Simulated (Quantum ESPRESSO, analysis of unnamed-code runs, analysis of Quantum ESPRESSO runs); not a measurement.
# Substitutional Se in Si: charge-transition level, PBE (Quantum ESPRESSO), part 3 of 6

How near does this set-up come to the measured charge-transition level? Subject: substitutional Se in Si. Set-up: PBE, GBRV 1.5 PBE, 32-site cell, PBE lattice, k: the zone centre alone then 2x2x2 shifted, smearing 0.5 eV, dielectric constants 11.7 and 11.7 (handbook). The model is a cell of 32 host atoms with 1 Si taken out and 1 Se put in. The level is the Fermi energy at which two charge states have equal formation energy, after a correction for the images of the charge.

Quantum ESPRESSO 7.5; PBE, GBRV 1.5 PBE, 32-site cell, PBE lattice, k: the zone centre alone then 2x2x2 shifted, smearing 0.5 eV, dielectric constants 11.7 and 11.7 (handbook).

So far: The structure; Relaxation, charge +2; Single point, charge +2.

## (4) Relaxation, charge +1

Level of this step: Quantum ESPRESSO plane-wave DFT, PBE, GBRV 1.5 PBE potentials; relaxation of all atoms of a defect supercell (Quantum ESPRESSO).

pw.in reads:

```
&CONTROL
  calculation = 'relax'
  prefix = 'pwscf'
  outdir = './tmp'
  pseudo_dir = './pseudo'
  tprnfor = .true.
  disk_io = 'low'
  nstep = 70
  forc_conv_thr = 0.00078
  etot_conv_thr = 0.0001
/
&SYSTEM
  ibrav = 0
  nat = 32
  ntyp = 2
  ecutwfc = 45
  ecutrho = 360
  nbnd = 69
  occupations = 'smearing'
  smearing = 'gaussian'
  degauss = 0.03674932
  nspin = 2
  starting_magnetization(1) = 0.125
  starting_magnetization(2) = 0.0833
  tot_magnetization = 1
  tot_charge = 1
  nosym = .true.
/
&ELECTRONS
  conv_thr = 3d-08
  electron_maxstep = 100
  mixing_beta = 0.3
/
&IONS
  ion_dynamics = 'bfgs'
/
ATOMIC_SPECIES
Si    28.0850 si_pbe_v1.uspp.F.UPF
Se    78.9710 se_pbe_v1.uspp.F.UPF
CELL_PARAMETERS angstrom
  -5.4682344339    5.4682344339    5.4682344339
   5.4682344339   -5.4682344339    5.4682344339
   5.4682344339    5.4682344339   -5.4682344339
ATOMIC_POSITIONS crystal
Si    -0.0053751756   -0.0057593470    0.4967577813
Si    -0.0011311971    0.2542815184    0.2535264129
[... 1 atom line left out ...]
Si    -0.0034780634    0.7462695663    0.7435623773
Si     0.2502307961    0.0018563566    0.2456817847
[... 1 atom line left out ...]
Si     0.2477972708    0.4936387829    0.7473514564
[... 3 atom lines left out ...]
Se     0.5018965251    0.4970601553    0.5031211833
Si     0.5047891119    0.7551368908    0.2557364246
Si     0.7526678612   -0.0035873273    0.7484300212
Si     0.7449460330    0.2505560349    0.4969541057
Si     0.7495754602    0.5020786793    0.2553559357
[... 7 atom lines left out ...]
Si     0.2500875151    0.4991188688    0.4945293378
[... 2 atom lines left out ...]
Si     0.4935987928    0.2460136158    0.4964792872
Si     0.5005351586    0.4951508664    0.2464628438
[... 4 atom lines left out ...]
Si     0.7519379808    0.7486992650    0.7456532371
K_POINTS gamma
```

Command:

```console
OMP_NUM_THREADS=1 mpirun -n 4 pw.x -in pw.in > pw.out
```

Output:

```text
[banner, memory and clock lines left out]
          URL

     gamma-point specific algorithms are used

     bravais-lattice index     =            0
     lattice parameter (alat)  =      17.8981  a.u.
     unit-cell volume          =    4413.6508 (a.u.)^3
     number of atoms/cell      =           32
     number of atomic types    =            2
     number of electrons       =       129.00 (up:  65.00, down:  64.00)
     number of Kohn-Sham states=           69
     kinetic-energy cutoff     =      45.0000  Ry
     charge density cutoff     =     360.0000  Ry
     scf convergence threshold =      3.0E-08
     mixing beta               =       0.3000
     number of iterations used =            8  plain     mixing
     energy convergence thresh.=      1.0E-04
     force convergence thresh. =      7.8E-04
     Exchange-correlation= SLA  PW   PBE  PBE
                           (   1   4   3   4   0   0   0)
     nstep                     =           70

     celldm(1)=  17.898087  celldm(2)=   0.000000  celldm(3)=   0.000000
     celldm(4)=   0.000000  celldm(5)=   0.000000  celldm(6)=   0.000000

     crystal axes: (cart. coord. in units of alat)
               a(1) = (  -0.577350   0.577350   0.577350 )
               a(2) = (   0.577350  -0.577350   0.577350 )
               a(3) = (   0.577350   0.577350  -0.577350 )

     reciprocal axes: (cart. coord. in units 2 pi/alat)
               b(1) = ( -0.000000  0.866025  0.866025 )
               b(2) = (  0.866025 -0.000000  0.866025 )
               b(3) = (  0.866025  0.866025  0.000000 )

     PseudoPot. # 1 for Si read from file:
     si_pbe_v1.uspp.F.UPF
     Pseudo is Ultrasoft + core correction, Zval =  4.0
     Generated by new atomic code, or converted to UPF format
     Using radial grid of  899 points,  6 beta functions with:
                l(1) =   0
                l(2) =   0
                l(3) =   1
                l(4) =   1
                l(5) =   2
                l(6) =   2
     Q(r) pseudized with  8 coefficients,  rinner =    0.900   0.900   0.900
                                                       0.900   0.900

     PseudoPot. # 2 for Se read from file:
     se_pbe_v1.uspp.F.UPF
     Pseudo is Ultrasoft + core correction, Zval =  6.0
     Generated by new atomic code, or converted to UPF format
     Using radial grid of  877 points,  6 beta functions with:
                l(1) =   0
                l(2) =   0
                l(3) =   1
                l(4) =   1
                l(5) =   2
                l(6) =   2
     Q(r) pseudized with  8 coefficients,  rinner =    1.300   1.300   1.300
                                                       1.300   1.300

     atomic species   valence    mass     pseudopotential
     Si                4.00    28.08500     Si( 1.00)
     Se                6.00    78.97100     Se( 1.00)

     Starting magnetic structure
     atomic species   magnetization
     Si              0.125
     Se              0.083

     No symmetry found

   Cartesian axes

     site n.     atom                  positions (alat units)
         1        Si     tau(   1) = (   0.2865814   0.2870250  -0.2932318  )
         2        Si     tau(   2) = (   0.2938361  -0.0010891  -0.0002171  )
         3        Si     tau(   3) = (   0.2847664  -0.2856624   0.2868004  )
         4        Si     tau(   4) = (   0.8621629  -0.0035711  -0.0004451  )
         5        Si     tau(   5) = (  -0.0015546   0.2852435   0.0036981  )
         6        Si     tau(   6) = (   0.0002861  -0.0038557   0.2850806  )
         7        Si     tau(   7) = (   0.5734202   0.2895469  -0.0034153  )
         8        Si     tau(   8) = (   0.5823673  -0.0016294   0.2884658  )
         9        Si     tau(   9) = (  -0.2850545   0.2925168   0.2886289  )
        10        Si     tau(  10) = (   0.2911058   0.5764136  -0.0045917  )
        11        Se     tau(  11) = (   0.2876849   0.2932694   0.2862708  )
        12        Si     tau(  12) = (   0.2921879   0.0031111   0.5797691  )
        13        Si     tau(  13) = (  -0.0045179   0.8687304   0.0003756  )
        14        Si     tau(  14) = (   0.0014804   0.5723528   0.2878368  )
        15        Si     tau(  15) = (   0.0045375   0.2903222   0.5752130  )
        16        Si     tau(  16) = (  -0.0006855   0.0052293   0.8657944  )
        17        Si     tau(  17) = (   0.1439633   0.1436905  -0.1391116  )
[...]
25        Si     tau(  25) = (   0.1426716   0.7194723  -0.1398448  )
        26        Si     tau(  26) = (   0.1436991   0.4295858   0.1403730  )
        27        Si     tau(  27) = (   0.1391868   0.1454040   0.4325642  )
        28        Si     tau(  28) = (   0.1430587  -0.1431118   0.7167148  )
        29        Si     tau(  29) = (  -0.1437080   0.7201298   0.1393330  )
        30        Si     tau(  30) = (  -0.1483688   0.4312145   0.4359084  )
        31        Si     tau(  31) = (  -0.1433495   0.1409594   0.7177533  )
        32        Si     tau(  32) = (   0.4286332   0.4323730   0.4358902  )

     number of k points=     1  Gaussian smearing, width (Ry)=  0.0367
                       cart. coord. in units 2pi/alat
        k(    1) = (   0.0000000   0.0000000   0.0000000), wk =   1.0000000

     Dense  grid:   254638 G-vectors     FFT dimensions: ( 120, 120, 120)

     Smooth grid:    90157 G-vectors     FFT dimensions: (  80,  80,  80)

     Generating pointlists ...
     new r_m :   0.0996 (alat units)  1.7821 (a.u.) for type    1
     new r_m :   0.1015 (alat units)  1.8175 (a.u.) for type    2

     Initial potential from superposition of free atoms

     starting charge     129.9791, renormalised to     129.0000
     Starting wfcs are  128 randomized atomic wfcs

     Self-consistent Calculation

     iteration #  1     ecut=    45.00 Ry     beta= 0.30
     Davidson diagonalization with overlap
     ethr =  1.00E-02,  avg # of iterations =  4.5

     Threshold (ethr) on eigenvalues was too large:
     Diagonalizing with lowered threshold

     Davidson diagonalization with overlap
     ethr =  9.16E-04,  avg # of iterations =  4.0

     total energy              =    -341.07312201 Ry
     estimated scf accuracy    <       1.26778921 Ry

     total magnetization       =     1.00 Bohr mag/cell
     absolute magnetization    =     1.02 Bohr mag/cell

     iteration #  2     ecut=    45.00 Ry     beta= 0.30
     Davidson diagonalization with overlap
     ethr =  9.83E-04,  avg # of iterations =  2.5

     total energy              =    -341.13177836 Ry
     estimated scf accuracy    <       0.41712420 Ry

[...]
Si               0.2448207882       -0.0049244143        0.2445260668
Si               0.2450025717        0.2451195262       -0.0045672453
Si               0.2488518663        0.4985784431        0.7525013424
Si               0.2492018348        0.7533458211        0.4992482867
Si               0.4993185838       -0.0014221398       -0.0006310019
Si               0.4983781672        0.2486562711        0.7529017639
Se               0.4990294876        0.4985094970        0.4996959776
Si               0.4980191226        0.7524207120        0.2490849267
Si               0.7488307360        0.0028420501        0.7486514133
Si               0.7531883855        0.2492355991        0.4996420066
Si               0.7520501069        0.4985589757        0.2488049984
Si               0.7490041333        0.7490269283        0.0030326504
[...]
NEW-OLD atomic charge density approx. for the potential
     Generating pointlists ...

     Self-consistent Calculation

     iteration #  1     ecut=    45.00 Ry     beta= 0.30
     Davidson diagonalization with overlap
     ethr =  1.00E-06,  avg # of iterations =  2.0

     Threshold (ethr) on eigenvalues was too large:
     Diagonalizing with lowered threshold

     Davidson diagonalization with overlap
     ethr =  2.14E-09,  avg # of iterations = 11.5

     total energy              =    -341.24345872 Ry
     estimated scf accuracy    <       0.00000433 Ry

     total magnetization       =     1.00 Bohr mag/cell
     absolute magnetization    =     1.00 Bohr mag/cell

     iteration #  2     ecut=    45.00 Ry     beta= 0.30
     Davidson diagonalization with overlap
     ethr =  3.36E-09,  avg # of iterations =  2.0

     total energy              =    -341.24345895 Ry
     estimated scf accuracy    <       0.00000137 Ry

     total magnetization       =     1.00 Bohr mag/cell
     absolute magnetization    =     1.00 Bohr mag/cell

     iteration #  3     ecut=    45.00 Ry     beta= 0.30
     Davidson diagonalization with overlap
     ethr =  1.06E-09,  avg # of iterations =  2.0

     total energy              =    -341.24345905 Ry
     estimated scf accuracy    <       0.00000034 Ry

     total magnetization       =     1.00 Bohr mag/cell
     absolute magnetization    =     1.00 Bohr mag/cell

     iteration #  4     ecut=    45.00 Ry     beta= 0.30
     Davidson diagonalization with overlap
     ethr =  2.65E-10,  avg # of iterations = 10.5

     total energy              =    -341.24345908 Ry
     estimated scf accuracy    <       0.00000004 Ry

     total magnetization       =     1.00 Bohr mag/cell
     absolute magnetization    =     1.00 Bohr mag/cell

     iteration #  5     ecut=    45.00 Ry     beta= 0.30
     Davidson diagonalization with overlap
     ethr =  3.41E-11,  avg # of iterations =  5.5

     total energy              =    -341.24345909 Ry
     estimated scf accuracy    <          5.6E-09 Ry

     total magnetization       =     1.00 Bohr mag/cell
     absolute magnetization    =     1.00 Bohr mag/cell

     iteration #  6     ecut=    45.00 Ry     beta= 0.30
     Davidson diagonalization with overlap
     c_bands:  1 eigenvalues not converged
     ethr =  4.34E-12,  avg # of iterations = 15.0

     total energy              =    -341.24345909 Ry
     estimated scf accuracy    <          1.4E-09 Ry

     total magnetization       =     1.00 Bohr mag/cell
     absolute magnetization    =     1.00 Bohr mag/cell

     iteration #  7     ecut=    45.00 Ry     beta= 0.30
     Davidson diagonalization with overlap
     ethr =  1.11E-12,  avg # of iterations = 11.0

     total energy              =    -341.24345909 Ry
     estimated scf accuracy    <          5.7E-10 Ry

     total magnetization       =     1.00 Bohr mag/cell
     absolute magnetization    =     1.00 Bohr mag/cell

     iteration #  8     ecut=    45.00 Ry     beta= 0.30
     Davidson diagonalization with overlap
     c_bands:  1 eigenvalues not converged
     ethr =  4.43E-13,  avg # of iterations = 13.0

     Magnetic moment per site  (integrated on atomic sphere of radius R)
[...]
atom  25 (R=0.100)  charge=  1.6644  magn=  0.0101
     atom  26 (R=0.100)  charge=  1.6283  magn=  0.0166
     atom  27 (R=0.100)  charge=  1.6285  magn=  0.0163
     atom  28 (R=0.100)  charge=  1.6638  magn=  0.0101
     atom  29 (R=0.100)  charge=  1.6642  magn=  0.0102
     atom  30 (R=0.100)  charge=  1.6640  magn=  0.0102
     atom  31 (R=0.100)  charge=  1.6641  magn=  0.0102
     atom  32 (R=0.100)  charge=  1.6281  magn=  0.0164

     End of self-consistent calculation

 ------ SPIN UP ------------

          k = 0.0000 0.0000 0.0000 ( 11272 PWs)   bands (ev):

[...]
5.9767   6.7832   6.7846   6.7861   6.9678

 ------ SPIN DOWN ----------

          k = 0.0000 0.0000 0.0000 ( 11272 PWs)   bands (ev):

    -7.8481  -5.5832  -3.9133  -3.9121  -3.9107  -3.7954  -3.7930  -3.7925
    -3.7543  -3.7536  -3.7521  -3.6319  -3.6306  -2.3311  -1.7441  -1.7406
    -1.7199  -1.7186  -1.7175  -0.2908   0.4979   0.5001   0.5016   0.6019
     0.6029   0.6034   0.6117   0.6121   0.6144   0.6570   0.6576   1.9335
     1.9343   1.9350   2.2568   2.2838   2.2855   2.4132   2.4146   2.4161
     2.4326   2.4331   2.4341   3.1162   3.1180   3.1200   3.2604   3.2617
     3.2626   4.4119   4.4140   4.4151   4.5687   4.5706   4.5720   4.7595
     4.7960   4.7981   4.8476   4.8494   4.8506   5.9269   5.9286   5.9317
     6.0456   6.8258   6.8273   6.8285   6.9963

     the spin up/dw Fermi energies are     6.3686    6.1705 ev

!    total energy              =    -341.24345909 Ry
     estimated scf accuracy    <          1.2E-10 Ry
     smearing contrib. (-TS)   =      -0.07694204 Ry
     internal energy E=F+TS    =    -341.16651705 Ry

     The total energy is F=E-TS. E is the sum of the following terms:
     one-electron contribution =      78.17107550 Ry
     hartree contribution      =      19.74185857 Ry
     xc contribution           =    -162.35358348 Ry
     ewald contribution        =    -276.72586763 Ry

     total magnetization       =     1.00 Bohr mag/cell
     absolute magnetization    =     1.00 Bohr mag/cell

     convergence has been achieved in   8 iterations

     Forces acting on atoms (cartesian axes, Ry/au):

[...]
atom   25 type  1   force =     0.00006856   -0.00017500   -0.00007997
     atom   26 type  1   force =     0.00048375   -0.00019454   -0.00018419
     atom   27 type  1   force =     0.00057949   -0.00018657   -0.00026477
     atom   28 type  1   force =     0.00011455   -0.00006365    0.00015103
     atom   29 type  1   force =     0.00036714   -0.00017882    0.00011357
     atom   30 type  1   force =    -0.00053752   -0.00039183    0.00018456
     atom   31 type  1   force =    -0.00012609    0.00038542   -0.00006644
     atom   32 type  1   force =     0.00013618    0.00013267   -0.00069989

     Total force =     0.002713     Total SCF correction =     0.000003
     Energy error            =      1.7E-05 Ry
     Gradient error          =      7.8E-04 Ry/Bohr

     bfgs converged in  16 scf cycles and  15 bfgs steps
     (criteria: energy <  1.0E-04 Ry, force <  7.8E-04 Ry/Bohr)

     End of BFGS Geometry Optimization

     Final energy             =    -341.2434590901 Ry

     File ./tmp/pwscf.bfgs deleted, as requested
Begin final coordinates

ATOMIC_POSITIONS (crystal)
[...]
Si               0.4992189183       -0.0002253844        0.7485603129
Si               0.4988468699        0.2228951631        0.4989209505
Si               0.4986071548        0.4988370484        0.2246434780
Si               0.4987527655        0.7472987979       -0.0002001733
Si               0.7478062277       -0.0006342481        0.4985592252
Si               0.7505100705        0.2499784888        0.2505090578
Si               0.7474778633        0.4988120389       -0.0004367418
Si               0.7740642588        0.7743309666        0.7741906347
End final coordinates
```

The run converged, but on settings that a careful run would not use, so its numbers are not the defect's.

[end of part 3 of 6]

[Logs are printed without paths, hosts, clocks, repeated set-up lines and the standing remarks that a program may print on its own settings, such as how far it seeks lower states.]

[Hosts, paths, dates, database ids (printed as entryN), source tags and the programs' standing remarks are cut or masked in the printed files.]

[For some hosts the program warned that the k-mesh of the response run may be too coarse for force constants and the static dielectric constant; such warnings are not shown here.]
